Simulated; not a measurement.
Input

```yaml
crystal:
  lattice:
    - [14.0, 0.0, 0.0]
    - [0.0, 14.4, 0.0]
    - [0.0, 0.0, 14.8]
  atoms:
    - { symbol: Hf, position: [0.5, 0.5, 0.5], spin: 0.01 }
  symmetry: { detect: false, time_reversal: true }
hamiltonian:
  xc: lda
  pseudopotentials:
    kind: paw
    paw:
      Hf: "pseudopotentials/Hf.paw"
basis:
  ecutwfc: 420
  fft_grid_basis: typed
kpoints:
  mp_grid: { grid: [1, 1, 1], shift: [0, 0, 0] }
magnetization:
  spin_polarized: true
scf:
  occupations: { method: fermi_dirac, width: 0.01 }
output:
  write_density: true
  write_potential: true
  elf: true
  volumetric_format: npy
```

Terminal output

```
Warning: the record states the generating functional pbe (its physics header spells it `PBE`), which answers neither for hamiltonian.xc's functional nor for the lda family's — results may be inconsistent (PPs are generated against a specific XC)
Engine: dft, aarch64-unknown-linux-gnu
Pseudopotentials: kind: paw
Pseudopotential: Hf, paw, valence charge 26, recommended cutoff 420 eV (normal) 
Functional definition: SPW92
  exchange = slater_x
  correlation = pw_c
Crystal: 1 atoms, lattice volume = 2983.680 Å³
Basis set: ecut = 420 eV, 58327 PW (Γ)
Bands: 18, of which v1, the nominal top of the filled ones, is band 13 counted from 1 (12 counted from 0)
Symmetry: 1 space group operations
k-points: 1
Non-local potential: Hf, projectors of the file, l = 0: 3, l = 1: 2, l = 2: 2, l = 3: 3
PAW form: soft (Blöchl's): semilocal exchange-correlation on the pseudo side does not see the compensation charge
PAW frozen core: Hf, regenerated for the run's functional, and the local potential with it (the file was generated under x = pbe(κ = 0.804, μ = 0.2195149727645171), c = pbe(β = 0.06672455060314922))
PAW one-centre angular grid: Hf, 590 points (default); XC on 64 Gauss nodes
Initial density: superposition of atomic densities (neutral atoms: chi_scale 0, normalization atom)
Starting moments: Σ|m| = 0.01 μB on 1 of 1 site
Initial wavefunctions: pseudopotential atomic-orbital guess
Functional: x = slater, c = lda
iter 1 solved again at ethr=1.80e-5 eV; its pass at ethr=3.10e-3 eV (dr2=4.69e-3 eV) is discarded
SCF iter   1: F=—  HF=-15469.087325 eV  |F-HF|=—  |Δ(HF+E_count)|=         —  Δρ=4.06e-3 (↑4.06e-3 ↓3.91e-3)  dr2=5.43e-3  dr2_m=4.33e-1  M=2.000 μB ∫|m|=2.000 μB  β_m=0.30  ethr=1.80e-5  ⟨swp⟩=2.0  Hψ=226  notcnv=0
Mixer restart at iter 1: flushing history
spin=Collinear: Resta preconditioning applied to the charge; magnetization (m = ρ↑ − ρ↓) channel mixes plain (no charge-response kernel on spin).
SCF iter   2: F=—  HF=-15469.281281 eV  |F-HF|=—  |Δ(HF+E_count)|=   1.94e-1  Δρ=2.85e-3 (↑2.85e-3 ↓2.75e-3)  dr2=2.44e-3  dr2_m=2.14e-1  M=2.000 μB ∫|m|=2.000 μB  β_m=0.64  ethr=1.80e-5  ⟨swp⟩=4.0  Hψ=81  notcnv=0
SCF iter   3: F=—  HF=-15469.375299 eV  |F-HF|=—  |Δ(HF+E_count)|=         —  Δρ=5.02e-3 (↑5.02e-3 ↓1.84e-4)  dr2=2.88e-1  dr2_m=1.72e-1  M=2.000 μB ∫|m|=2.004 μB  β_m=1.00  ethr=9.38e-6  ⟨swp⟩=5.0  Hψ=106  notcnv=0  κ⁻¹=1.0e0(r=1)
SCF iter   4: F=—  HF=-15469.332835 eV  |F-HF|=—  |Δ(HF+E_count)|=   4.25e-2  Δρ=2.51e-4 (↑2.51e-4 ↓1.85e-4)  dr2=4.06e-3  dr2_m=3.76e-4  M=2.000 μB ∫|m|=2.006 μB  β_m=0.64  ethr=1.92e-4  ⟨swp⟩=3.5  Hψ=75  notcnv=0
SCF iter   5: F=—  HF=-15469.331280 eV  |F-HF|=—  |Δ(HF+E_count)|=   1.55e-3  Δρ=1.83e-4 (↑1.83e-4 ↓1.27e-4)  dr2=1.90e-3  dr2_m=2.12e-4  M=2.000 μB ∫|m|=2.006 μB  β_m=0.51  ethr=1.56e-5  ⟨swp⟩=3.5  Hψ=83  notcnv=0
SCF iter   6: F=—  HF=-15469.329465 eV  |F-HF|=—  |Δ(HF+E_count)|=   1.82e-3  Δρ=7.84e-5 (↑7.84e-5 ↓5.29e-5)  dr2=3.02e-4  dr2_m=4.90e-5  M=2.000 μB ∫|m|=2.006 μB  β_m=0.75  ethr=7.29e-6  ⟨swp⟩=2.0  Hψ=70  notcnv=0
...
SCF 1 converged in 16 iterations: F = -15469.329215 eV  dr2 = 1.45e-9
iteration 16: the least curvature of the free energy that was read at this close is 0.001 (0.079 in the run's own bands): near zero (its residual is 0.001), and the free energy falls along no way that was tried (none was if the reading's last walks met no value under 0.05)
WARN: The output density's exchange-correlation potential varies sharply where the density is thin. Do not read a vacuum level from v_tot or v_xc, or from such a field of the output density. On a cell that repeats whose density bears no net charge and no dipole along the vacuum's axis use v_es (v_loc + v_h of the components); under efield.dipole_correction with no amplitude use v_es + v_field, which holds any external_charges[].barrier, or the levels of the report's work_function block, which leave it out; under a non-zero efield.amplitude the vacuum is tilted and has no level; on a cell that repeats and bears such a dipole with no correction it is tilted too, and efield.dipole_correction with no amplitude gives each side of its ramp a level where efield: is served; in a cell that repeats whose density bears a net charge (total_charge, or a fill off its count) it is curved and has none; of a slab under crystal.periodic whose density bears no net charge use v_es, which has a level on each side, short of where the two are joined; of another it falls or rises all the way out and has none; of a slab beside external_charges read slab_vacuum_level instead, which it has where they leave it neutral. The grid or the basis barely resolves most such structure, and the values can differ between equally converged runs; as a rule a tighter scf.convergence.dr2_threshold does not remove it. Where the density itself ripples (under the LDA too) a higher basis.ecutwfc lessens it. The files hold the spikes' plane waves up to the density's cutoff. Files: v_tot_of_output_density and the like, and their columns of v_z.tsv (output.write_potential); v_xc_of_output_density and the like, and their columns of v_comp_z.tsv (output.write_potential_components). Measured: with its Gaussian average of σ = 0.25 Å subtracted twice, the exchange-correlation potential is over 0.1 eV at 150 of the grid points where the equally averaged density (valence and model cores) is under 1e-3 e/Å³, and 0.220 eV at the most among them, at an averaged density of 7.5e-6 e/Å³. The input density's (outcome.potential() and, of a run that writes arrays, v_tot and v_xc) is over 0.1 eV, so measured, at 150 points of its own thin density, 0.220 eV at the most. See output.write_potential in the manual, Limitations
SCF converged after 16 iterations
Magnetization: 2.0000 μB (14.0000 up, 12.0000 down)
Absolute magnetization: 2.0175 μB (∫|ρ↑−ρ↓|, with the PAW one-centre terms)
Spin contamination: 0.0029 ħ² per cell (⟨S²⟩ above its minimum at these occupations)
Per-site moments (μB) at R_I (Å): [(1.9999636052167913, 5.775)]
Free energy (F): -15469.329215 eV
Harris-Foulkes:  -15469.329215 eV  (|F-HF|=4.58e-10)
Internal energy: -15469.329210 eV  (E = F + TS)
E sigma→0 (E₀):  -15469.329213 eV
Entropy (-TS):   -0.000005 eV (-0.005 meV/atom)
Fermi energy:    -3.020887 eV
--- Per-component energies (eV) ---
  E_band       = -596.454233
  E_kinetic    = 423.248032
  E_local      = -12510.634120  (includes V_loc(G=0)·N_el)
  E_nonlocal   = -1233.136153
  E_hartree    = 5785.617305
  E_xc         = -292.466765
  E_vxc        = -259.706066  (∫ρ·V_xc dr)
  E_paw        = -6685.937472  (= ΣΔE_a)
  E_vpaw       = 1412.538639  (= ΣTr[D̂ρ^β])
  E_aug_tail   = -0.000001  (compensation charges beyond the density's cutoff)
  E_ewald      = -958.477278
  E_core_change = 2.457243  (= ΣΔE_core)
  E_smearing   = -0.000005  (= −TS)
  E_closure    = -0.000000  (closes the sum)
  Σ components = -15469.329215   (vs F -15469.329215, Δ=0.00e0)
--- Band table (eV) ---
  k-point 0 ↑: bands = ["-67.0372", "-35.7136", "-35.7136", "-35.7136", "-16.8857", "-16.8495", "-16.8495", "-16.8495", "-16.8164", "-16.8164", "-16.8164", "-5.3034", "-3.1369", "-3.1368", "-2.9009", "-2.9009", "-2.9008", "-1.3763"]
  k-point 0 ↓: bands = ["-66.4951", "-34.9717", "-34.9717", "-34.9716", "-16.8267", "-16.7100", "-16.7100", "-16.7100", "-16.6151", "-16.6151", "-16.6151", "-4.6036", "-2.2298", "-2.2297", "-2.2297", "-1.8886", "-1.8882", "-1.0440"]
```

Command:

```sh
dft run input.yaml --threads 4 --pin off --max-ram 8192MiB --backend cpu --events-out ev --progress --plain --runs-dir out
```

On 4 threads of Arm Neoverse V2 (shared host) this took about 29 s of wall time and 110 s of CPU time, with 1.5 GiB at the peak.
